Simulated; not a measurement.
The calculation used DFT PBE, scalar-relativistic, plane waves, PAW. All cells share a 420 eV cutoff and Γ-centred k meshes spaced at most about 0.3 Å⁻¹ (about 0.25 or finer for metals, 2π included). No spin polarisation.

These are static total energies at zero pressure.

**Question.** Order these relaxed structures of Cd2SnO3 by energy, lowest first, with the energy over the lowest of them.
A. Space group P4/mmm (No. 123), tetragonal, a = 2.990 Å, c = 9.085 Å. Cd has 8 O at 2.56–2.57 Å, 5 Cd at 2.91–2.99 Å and 1 Sn at 3.09 Å; Sn is surrounded by 8 O at 2.68 Å, 4 Sn at 2.99 Å and 2 Cd at 3.09 Å; O on a site of symmetry 4mm is surrounded by 4 Cd at 2.56 Å, 4 Sn at 2.68 Å, 5 O at 2.90–2.99 Å and 1 O at 3.28 Å; around O on a site of symmetry 4/mmm lie 8 Cd at 2.57 Å and 6 O at 2.90–2.99 Å.
B. Space group Cmmm (No. 65), orthorhombic, a = 4.894 Å, b = 10.781 Å, c = 3.651 Å. Cd is surrounded by 1 O at 2.20 Å and 4 O at 2.43–2.45 Å; around Sn lie 6 O at 2.42–2.45 Å; O on a site of symmetry m2m has 1 Cd at 2.20 Å, 2 Sn at 2.42 Å and 2 Cd at 2.45 Å; around O on a site of symmetry mmm lie 4 Cd at 2.43 Å and 2 Sn at 2.45 Å.
C. Space group Cmmm (No. 65), orthorhombic, a = 5.715 Å, b = 10.843 Å, c = 3.381 Å. Cd has 4 O at 2.26 Å, 2 Cd at 2.86 Å and 2 O at 3.06 Å; Sn is surrounded by 2 O at 2.24 Å and 4 O at 3.32 Å; around O on a site of symmetry m2m lie 1 Sn at 2.24 Å, 4 Cd at 2.26 Å, 2 O at 3.01 Å, 2 O at 3.38 Å and 2 O at 3.61 Å; around O on a site of symmetry mmm lie 4 Cd at 3.06 Å, 4 Sn at 3.32 Å, 2 O at 3.38 Å and 4 O at 3.61 Å (long contacts).

**Answer.** B (0 meV/atom), A (328 meV/atom), C (490 meV/atom). Counting O atoms around Cd and Sn (those within 1.25 times the shortest such distance or 1.15 times the sum of covalent radii; a plus sign parts nearer from farther groups; the shortest distance is added where it is long for a bond): B has Cd 1+4, Sn 6 from 2.4 Å; A has Cd 8 from 2.6 Å, Sn 8 from 2.7 Å; C has Cd 4, Sn 2. All come from invented guesses. The lowest form computed isn't among them: it has space group P4mm (No. 99), 15.1 Å³/atom and lies 145 meV/atom below the best shown.

Cells relaxed within their symmetry can be saddle points. Some candidate types were left out of the draw beforehand, so a known form may be missing.
